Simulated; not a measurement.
Structures of GaB3: which is lowest?

Plane-wave DFT with scalar-relativistic PAW potentials, cutoff 420 eV, Γ-centred meshes chosen by cell and gap, Gaussian smearing with energies taken to zero width. Every cell was relaxed (cell and atoms) in a run of its own, within the symmetry of its start. Functional: PBE.

Relaxed structures (starts from databases or built by putting these elements on another compound's sites):
A. Cm, 8 atoms in the computed cell, a = 9.810 Å, b = 3.490 Å, c = 4.739 Å, β = 106.2°; sites (symmetry × multiplicity) Ga m × 2 + m × 2, B 1 × 4 + m × 2 + m × 2 + m × 2 + m × 2; start: built
B. Cm, 8 atoms in the computed cell, a = 8.717 Å, b = 3.004 Å, c = 7.671 Å, β = 114.3°; sites (symmetry × multiplicity) Ga m × 2 + m × 2, B m × 2 + m × 2 + m × 2 + m × 2 + m × 2 + m × 2; start: built

**Question.** Rank them by energy. Could pressure change the order?

**Answer.**
| structure | group | E − E(lowest) (meV/atom) | V (Å³/atom) | gap on mesh (eV) |
| --- | --- | --- | --- | --- |
| A | Cm | 0.0 | 9.74 | 0.00 |
| B | Cm | 96 | 11.44 | 0.00 |

A is lowest, 96 meV/atom under B. The lowest is also the densest of these, so pressure wouldn't bring one of the others in at first order. Other structures may lie lower than all of these, and vibrations aren't counted.

Time and hardware: 4 timed runs behind this (PBE cell relaxation; inputs of 4 to 8 atoms) needed 14 s to 8.3 min of wall time each, on one thread of Arm Neoverse V1 or Intel Xeon 6975P-C (Granite Rapids). Launch command: `dft run input.yaml --threads 1 --pin off --max-ram 2560MiB --backend cpu --events-out ev --progress --plain --runs-dir out`. The hosts were shared with other jobs. The program was a development build.
